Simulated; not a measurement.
**YbSi$_{2}$Ni$_{2}$: reading a single point**

```xyz
5
Lattice="0.0149 3.8688 -0.0041 3.8818 0.0149 -0.0009 1.9494 1.9469 -4.7245" Properties=species:S:1:pos:R:3 pbc="T T T"
Ni    1.9506    3.8444   -2.3001
Ni    3.8769    1.8537   -2.3957
Si    2.0176    1.9282   -1.2429
Si    3.7861    3.9347   -3.5323
Yb    3.7897    3.8566   -0.0442
```

The numbers come from plane-wave PAW DFT: PBE, with U_eff = 5.92 eV on Ni d, U_eff = 5.72 eV on Yb f (all-electron-ortho-atomic projectors), collinear spin, 420 eV, 5×5×4 (shifted by 0.5, 0.5, 0.5 steps) k points, cold occupations (width 0.0995 eV). Nothing was relaxed.

The state carries no moments; the state need not be the lowest.

- Stress: The pressure is 12.0 GPa (compression positive), so with the atoms held at these fractions the cell would first expand; the forces are large, so a full relaxation may end otherwise. The principal stresses 8.3, 11.8, 16.0 GPa differ, so its shape would change too.
- Charges: Bader charges in e: Yb +1.30, Si +0.10 to +0.14, Ni -0.79 to -0.75. In the mean Yb gives up most and Ni takes most.
- Forces: The largest is on Si4: 1.72 eV/Å, components (0.74, -1.48, -0.47). It makes 148° with the line to a nearest neighbour, Ni2 at 2.12 Å, pointing away from it.
- Electronic structure: It is a metal, with about 2.5 states/eV a cell as the mean within 0.25 eV of the Fermi level, mostly Si p (35 %), Ni d (30 %) and Yb d (19 %).

Origin: a strained cell with displaced atoms, so it need not be a known compound. Caveats: the input typed no starting moments; the k mesh is coarse if the cell is a metal; atoms or cell far from equilibrium.

The run behind this (5 atoms in its input) took 2.1 min on one thread (processor not recorded). The program was a development build.
